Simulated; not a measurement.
The base level is DFT PBE, scalar-relativistic, plane waves, PAW. Cutoff 420 eV, Γ-centred meshes of about 0.25 Å⁻¹ or finer for metals and 0.3 Å⁻¹ for insulators (2π included), Gaussian smearing. No spin polarisation.

Structures of Cu₄Ru, relaxed with PBE:

A.

```
Cu Ru
1.0
     2.63099    0.00000    0.00000
    -1.31550    2.27851    0.00000
     0.00000    0.00000   31.34741
Cu Ru
12 3
Direct
  0.33333 0.66667 0.27103
  0.66667 0.33333 0.33645
  0.66667 0.33333 0.13994
  0.33333 0.66667 0.46728
  0.66667 0.33333 0.53272
  0.66667 0.33333 0.72897
  0.33333 0.66667 0.66355
  0.33333 0.66667 0.86006
  0.00000 0.00000 0.79451
  0.00000 0.00000 0.59816
  0.00000 0.00000 0.20549
  0.00000 0.00000 0.40184
  0.33333 0.66667 0.06919
  0.66667 0.33333 0.93081
  0.00000 0.00000 0.00000
```

B.

```
Cu Ru
1.0
     1.30677    0.75446   10.56097
    -1.30677    0.75446   10.56097
     0.00000   -1.50893   10.56097
Cu Ru
4 1
Direct
  0.19932 0.19932 0.19932
  0.59779 0.59779 0.59779
  0.80068 0.80068 0.80068
  0.40221 0.40221 0.40221
  0.00000 0.00000 0.00000
```

C.

```
Cu Ru
1.0
     2.63410    0.00000    0.00000
    -1.31705    2.28120    0.00000
     0.00000    0.00000   20.92590
Cu Ru
8 2
Direct
  0.33333 0.66667 0.45093
  0.66667 0.33333 0.54907
  0.33333 0.66667 0.64735
  0.33333 0.66667 0.84442
  0.66667 0.33333 0.15558
  0.33333 0.66667 0.25429
  0.66667 0.33333 0.35265
  0.66667 0.33333 0.74571
  0.33333 0.66667 0.04997
  0.66667 0.33333 0.95003
```

With PBE the energies per atom relative to A are: B +67 meV, C +15 meV.

Question: Does r2SCAN, as single points on these cells at 500 eV, keep the order?

Answer: The order stays A < C < B.

```
cell  group  coarse PBE screen (meV/atom, to 10)  PBE, fine mesh (meV/atom)  r2SCAN at the PBE cell (meV/atom)  r2SCAN pressure (GPa)  gap PBE (eV)  gap r2SCAN (eV)
   A  P-3m1                                    0                          0                                  0                   -6.2          0.00             0.00
   B   R-3m                                   60                         67                                 65                   -6.2          0.00             0.00
   C  P-3m1                                    0                         15                                 16                   -6.1          0.00             0.00
```

Energies count from A, gaps are read on the mesh, and pressure is positive in compression.

Even the lowest cell shown lies +0.06 eV/atom against the elements' standard structures at this level. For metals, differences of a few meV/atom aren't resolved. Trial moments fell under 0.15 μB along the way in P-3m1; another start might hold them. Cells relaxed within their symmetry can be saddle points.

Wall times, where recorded: PBE single point (2 runs, 10 to 15 atoms), 24 to 66 s each on one thread; r2SCAN single point (3 runs, 5 to 15 atoms), 73 to 88 s each on one thread; PBE cell relaxation (3 runs, 5 to 15 atoms), 2.5 to 4.8 min each on one thread; PBE phonon run, 27 min on 3 threads. They ran on Arm Neoverse V2. Launch command of the longest: `dft run input.yaml --threads 3 --pin off --max-ram 7680MiB --backend cpu --events-out ev --progress --plain --runs-dir out`. Each time covers all that its run computed. The hosts were shared, so the times are rough. The program was a development build.
